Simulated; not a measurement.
## Notes on Cs₂PtBr₆

```xyz
9
Lattice="0.0000 5.3335 5.3335 5.3335 0.0000 5.3335 5.3335 5.3335 0.0000" Properties=species:S:1:pos:R:3 pbc="T T T"
Cs    2.6667    2.6667    2.6667
Cs    8.0002    8.0002    8.0002
Br    5.3335    5.3335    2.5515
Br    5.3335    5.3335    8.1154
Br    2.5515    5.3335    5.3335
Br    8.1154    5.3335    5.3335
Br    5.3335    2.5515    5.3335
Br    5.3335    8.1154    5.3335
Pt    0.0000    0.0000    0.0000
```

The numbers come from plane-wave PAW DFT: PBE, no spin polarisation, 420 eV, 4×4×4 Γ-centred k points, fermi-dirac occupations (width 0.1 eV). Nothing was relaxed.

Stress: The pressure is 0.0 GPa (compression positive), so with the atoms held at these fractions the cell is close to zero pressure.
Charges: Bader charges in e: Cs +0.83, Pt +0.57, Br -0.37. In the mean Cs gives up most and Br takes most.
Contacts: Br–Pt at 2.55 Å: least valence density 0.51 e/Å³ and ELF 0.46 there. Cs–Br at 3.77 Å: least valence density 0.05 e/Å³ and ELF 0.04 there, a closed-shell (ionic or weak) contact. These are pseudo-fields; inside the PAW spheres they differ from the all-electron ones.
Electronic structure: The gap is 1.02 eV, indirect (the least direct gap found is 1.04 eV).
Formation energy: -1.05 eV an atom against the elements' usual phases (free molecules for gases, crystals otherwise, with no correction for O₂ or N₂), so it is bound against them; other compounds may still compete. Relaxing would lower it.

Origin: a known structure type with other elements, at an estimated volume, so it need not be a known compound. Caveats: no spin-orbit coupling, which can shift this gap by tenths of an eV.

The run behind this (9 atoms in its input) needed 74 s of wall time on one thread of Arm Neoverse V2. The command was `dft run input.yaml --threads 1 --pin off --max-ram 2560MiB --backend cpu --events-out ev --progress --plain --runs-dir out`. The host was shared, so the time is rough. The program was a development build.
